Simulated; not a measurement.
**A Ti vacancy next to an O vacancy in rutile TiO2, 70 atoms, charge 0**

All numbers come from an electronic-structure code (PAW, plane waves, no spin–orbit coupling) at the single k point (¼, ¼, ¼) without its symmetry partners. The atoms were relaxed with PBEsol in a fixed cell; other functionals are single points on those atoms unless said otherwise. The valence top and gap of the host come from its small cell on a dense mesh, with the band extrema sought between the mesh points, lined up by the mean potential, PBEsol gap 1.87 eV, r²SCAN gap 2.24 eV.

Cell: a = 9.183 Å, b = 9.183 Å, c = 8.817 Å, α = 90.00°, β = 90.00°, γ = 90.00°.

Nearest atoms after relaxation, from the placed atom (for vacancies from the middle of the vacant sites): O at 2.11 Å, O at 2.26 Å, O at 2.26 Å, O at 2.43 Å, Ti at 2.53 Å, O at 2.95 Å, O at 2.96 Å, O at 2.99 Å.

Chemical potentials μ are those of reference phases of the elements at zero temperature by the same functional (the usual solids, diamond for C, grey Sn, and the molecules H2, N2, O2, F2, Cl2, Br2 and S8).

```tsv
functional	E(defect) − E(host) − Σ nμ + q·E_VBM (eV)	monopole (eV)	alignment (eV)	formation energy at E_F = VBM (eV)	moment (μB)	wall time, shared host
PBEsol	13.15	0.00	0.00	13.15	0.0	23 s on NVIDIA GB300 (relaxation)
```

Question: Estimate the formation energy and moment that r²SCAN gives on these atoms.

Answer: 14.42 eV at E_F = VBM, moment 0.0 μB.

r²SCAN one-electron levels near the gap (the ten most localised at most), from the host's valence top:

| level (eV) | spin | filling | atoms sharing it | element of the atom with most weight |
| --- | --- | --- | --- | --- |
| -0.25 | up | 0.00 | 46.5 | spread |
| -0.25 | down | 0.00 | 46.5 | spread |
| 2.42 | up | 0.00 | 13.4 | Ti |
| 2.42 | down | 0.00 | 13.4 | Ti |
| 2.48 | up | 0.00 | 20.3 | Ti |
| 2.48 | down | 0.00 | 20.3 | Ti |

PBEsol tends to spread a hole over several anions where a hybrid would trap it on one, and single points on PBEsol atoms lack that distortion.

All elements are taken at their own reference at once; growth conditions shift these energies, within the limits that competing phases set.

One k point and a cell of this size can leave errors of several tenths of an eV in such numbers.

The high formation energy reflects the cost of taking a titanium and an oxygen atom out of a strongly bonded, largely ionic oxide and returning them to the elements. r²SCAN raises it from 13.15 to 14.42 eV, possibly because it binds the oxide more strongly relative to those elements.

By formal charges, the missing titanium leaves four holes and the missing oxygen supplies two electrons, so the neutral pair should be a double acceptor. The levels fit this count: one empty orbital per spin, spread over 46.5 atoms, suggests two holes in O 2p-like valence states rather than a deep defect level. Their occupying the same spatial orbital would account for the zero moment. This doesn't establish a nonmagnetic ground state, since holes localised on separate oxygens beside a cation vacancy could carry parallel spins. The empty Ti-weighted levels at 2.42 and 2.48 eV lie above the r²SCAN gap and probably belong to the Ti 3d conduction band. Whether the two vacancies bind each other remains open without the energies of the isolated vacancies.
